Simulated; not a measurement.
## Notes on Cs$_{2}$ZrCl$_{6}$

```
Zr Cs Cl
1.0
     0.00000    4.92609    4.92609
     4.92609    0.00000    4.92609
     4.92609    4.92609    0.00000
Zr Cs Cl
1 2 6
Direct
  0.00000 0.00000 0.00000
  0.25000 0.25000 0.25000
  0.75000 0.75000 0.75000
  0.76500 0.23500 0.23500
  0.23500 0.76500 0.23500
  0.23500 0.76500 0.76500
  0.76500 0.23500 0.76500
  0.23500 0.23500 0.76500
  0.76500 0.76500 0.23500
```

Method: PBE, no spin polarisation; PAW, plane waves to 420 eV, 5×5×5 Γ-centred mesh, fermi-dirac occupations (width 0.1 eV), atoms fixed.

What is the band gap?

The gap is 4.03 eV, indirect (the least direct gap found is 4.05 eV). A semilocal functional usually gives too small a gap.

Is it stable against the elements?

-1.85 eV an atom against the elements' usual phases (free molecules for gases, crystals otherwise, with no correction for O₂ or N₂), so it is bound against them; other compounds may still compete. Relaxing would lower it.

What does the stress say?

The pressure is 12.0 GPa (compression positive), so with the atoms held at these fractions the cell would first expand; the forces are large, so a full relaxation may end otherwise.

What do density and ELF say about some of the short contacts?

Zr–Cl at 2.32 Å: least valence density 0.65 e/Å³ and ELF 0.33 there. Cs–Cl at 3.49 Å: least valence density 0.07 e/Å³ and ELF 0.05 there, a closed-shell (ionic or weak) contact. These are pseudo-fields; inside the PAW spheres they differ from the all-electron ones.

Which element gives electrons and which takes them?

Bader charges in e: Cs +0.85, Zr +2.29, Cl -0.67. In the mean Zr gives up most and Cl takes most.

Where is the largest force?

The largest is on Cl9 (and as large on other atoms): 2.63 eV/Å, components (0.00, 0.00, -2.63). It makes 180° with the line to a nearest neighbour, Zr1 at 2.32 Å, pointing away from it.

Which orbitals make up the band edges?

Within 0.7 eV of the edges, the states project mainly on Cl p (98 %) below the gap and on Zr d (71 %) and Cl p (20 %) above it.

Origin: a known structure type with other elements, at an estimated volume, so it need not be a known compound. Caveats: atoms or cell far from equilibrium.

Cost: the run behind this (9 atoms in its input) took 1.9 min (wall time) on one thread (processor not recorded). The program was a development build.
